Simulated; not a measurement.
CoP:

```
CELL_PARAMETERS angstrom
0.00000 2.31079 2.31079
2.31079 0.00000 2.31079
2.31079 2.31079 0.00000
ATOMIC_POSITIONS crystal
Co 0.50000 0.50000 0.50000
P 0.00000 0.00000 0.00000
```

The cell was built by a generator and needn't be a form met in nature.

Program: an electronic-structure code. Alike in all runs: task projected density of states; level r2SCAN+U; potentials or basis built-in PAW; spin collinear, ferromagnetic start; cell as given; k mesh 10 × 10 × 10; cutoff (eV) 500; smearing fermi-dirac 0.05 eV.

**Question.** Order these runs on this cell by their pressure, lowest first.
A. U Co d U = 6 eV
B. U Co d U = 8 eV
C. U Co d U = 2 eV
D. U Co d U = 1 eV

**Answer.** D (-0.9 GPa), C (4.1 GPa), A (36.2 GPa), B (44.2 GPa).

Caveats: the magnetic or orbital state may not be the lowest; the PAW data sets come from PBE, with cores solved anew for the run's functional, which leaves a small shift of forces and pressure; the U is typed as a test and isn't derived for this compound; the density of states is complete only up to the lowest level of the last band computed; a cell with one magnetic atom can't hold antiferromagnetic order, which such compounds often take (some runs); the pressure on the cell as given is tens of GPa (some runs); the starting moments weren't kept (some runs).

Runs at the PBE level aren't shown here.

Cost: 4 timed runs behind this (inputs of 2 atoms) took 1.7 to 3.3 min of wall time each, on 2 threads of Arm Neoverse V1. Launch command: `dft run input.yaml --threads 2 --pin off --max-ram 5632MiB --backend cpu --events-out ev --progress --plain --runs-dir out`. The hosts were shared with other jobs. The program was a development build.
